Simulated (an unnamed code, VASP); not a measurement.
One calculation of TiTe (a cell with a defect), two programs

File INCAR:

```
ALGO     = Normal         # electronic algorithm
EDIFF    = 1E-6           # SCF threshold, eV
ENCUT    = 520            # plane-wave cutoff, eV
GGA      = PE             # functional
ISIF     = 2              # what is computed and relaxed
ISMEAR   = 0              # smearing method
LASPH    = T              # aspherical terms in the spheres
LCHARG   = F              # write CHGCAR
LREAL    = F              # projectors in reciprocal space
LWAVE    = F              # write WAVECAR
NBANDS   = 16             # bands
NELM     = 100            # most SCF steps
PREC     = Accurate       # precision mode
SIGMA    = 0.0903         # smearing width, eV
```

Contents of KPOINTS:

```
k-points
0
Gamma
  6 6 3
```

POSCAR

```
TiTe
1.0
    3.7756750000     -0.0003340000      0.0001130000
   -1.8881270000      3.2696670000      0.0000520000
    0.0001960000      0.0002180000      6.5414000000
Ti Te
1 1
Direct
    0.9869930000      0.0367780000      0.0174190000
    0.6987280000      0.3597080000      0.7521440000
```

Input for the unnamed code:

```yaml
crystal:
  lattice:
    - [3.775675, -0.000334, 0.000113]
    - [-1.888127, 3.269667, 5.2e-05]
    - [0.000196, 0.000218, 6.5414]
  atoms:
    - { symbol: Ti, position: [0.986993, 0.036778, 0.017419] }
    - { symbol: Te, position: [0.698728, 0.359708, 0.752144] }
kpoints:
  mp_grid: { grid: [6, 6, 3], shift: [0.0, 0.0, 0.0] }
magnetization:
  spin_polarized: false
scf:
  occupations: { method: gaussian, width: 0.0903 }
  lower_state_search: "off"
  max_iter: 200
hamiltonian:
  pseudopotentials: { kind: paw }
  xc: pbe
basis:
  ecutwfc: 420
  fft_grid_basis: typed
output:
  forces: true
  stress: true
  eigenvalues: true
  bader: true
  populations: true
  elf: true
  write_potential: true
  volumetric_format: npy
  dos:
    e_range: [-12, 8]
    de: 0.05
    projected: { site_lists: { Te: [Te], Ti: [Ti] } }
checkpoint:
  read: saved_state
```

Alike in both runs: task single point; functional PBE; k mesh 6 × 6 × 3; occupations gaussian, width 0.0903 eV; no spin polarisation.

|  | VASP | unnamed code |
| --- | --- | --- |
| version | VASP 6.6.1 | unnamed code |
| potentials or method | VASP PAW PBE potentials, release 64 (Ti_sv, Te) | PAW plane waves |
| plane-wave cutoff (eV) | 520 | 420 |
| valence electrons in the cell | 18 | 28 |

```tsv
	VASP	unnamed code	unnamed code less VASP
pressure (GPa)	-4.1	-4.2	-0.01
largest component of the traceless stress (GPa)	1.67	1.67	-0.002
rms of the force components (eV/Å)	0.480	0.482	+0.0021
```

Atom by atom the forces differ by 0.003 eV/Å (rms over components). With one functional, cell and mesh, what is left measures potentials, basis and numerics. The two sets of potentials don't hold the same shells in valence.

The runs have no spin-orbit coupling, so splittings on Te are missing.
